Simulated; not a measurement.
## Is this Al5Co3Ni2 structure stable?

The structure comes from a generated guess, relaxed at this level; another structure or a mixture of phases may lie lower.

Method: DFT PBE, scalar-relativistic, plane waves, PAW. Settings of the last relaxation (10-atom cell): 420 eV, 14×14×4 k points, Gaussian smearing of 0.10 eV, collinear spin.

```cif
data_structure
_symmetry_space_group_name_H-M 'P4/mmm'
_symmetry_Int_Tables_number 123
_cell_length_a 2.8456
_cell_length_b 2.8456
_cell_length_c 14.5830
_cell_angle_alpha 90.000
_cell_angle_beta 90.000
_cell_angle_gamma 90.000
_cell_volume 118.08
loop_
_atom_site_label
_atom_site_type_symbol
_atom_site_symmetry_multiplicity
_atom_site_Wyckoff_symbol
_atom_site_fract_x
_atom_site_fract_y
_atom_site_fract_z
_atom_site_occupancy
Al1 Al 2 h 0.50000 0.50000 0.90145 1
Al2 Al 2 h 0.50000 0.50000 0.29598 1
Al3 Al 1 d 0.50000 0.50000 0.50000 1
Co1 Co 2 g 0.00000 0.00000 0.80307 1
Co2 Co 1 a 0.00000 0.00000 0.00000 1
Ni1 Ni 2 g 0.00000 0.00000 0.39703 1
```

Energies over the elements count from the elements' standard structures at the same level, with no fitted energy shifts.

Q: These tests were run: energy against the elements; phonons at Γ. What do they show?

A:

| test | result |
| --- | --- |
| energy against the elements | −0.61 eV/atom |
| phonons at Γ | lowest optical mode 101 cm⁻¹ |

It fails none of these tests. Whether a mixture of other phases lies lower isn't tested here. Phonons away from Γ weren't computed.

The run for the phonons used a 14×14×4 k mesh and Fermi–Dirac smearing of 0.15 eV.

Wall-clock times, where recorded: PBE single point (10 atoms), 76 s; PBE cell relaxation (2 runs, 10 atoms), 2 to 3.3 min each; PBE phonon run, 15 min. They ran on 4 threads of Arm Neoverse V1. Launch command: `dft run input.yaml --threads 4 --pin off --max-ram 8192MiB --backend cpu --events-out ev --progress --plain --runs-dir out`. This isn't a like-for-like benchmark. The hosts were shared, and the program was a development build.
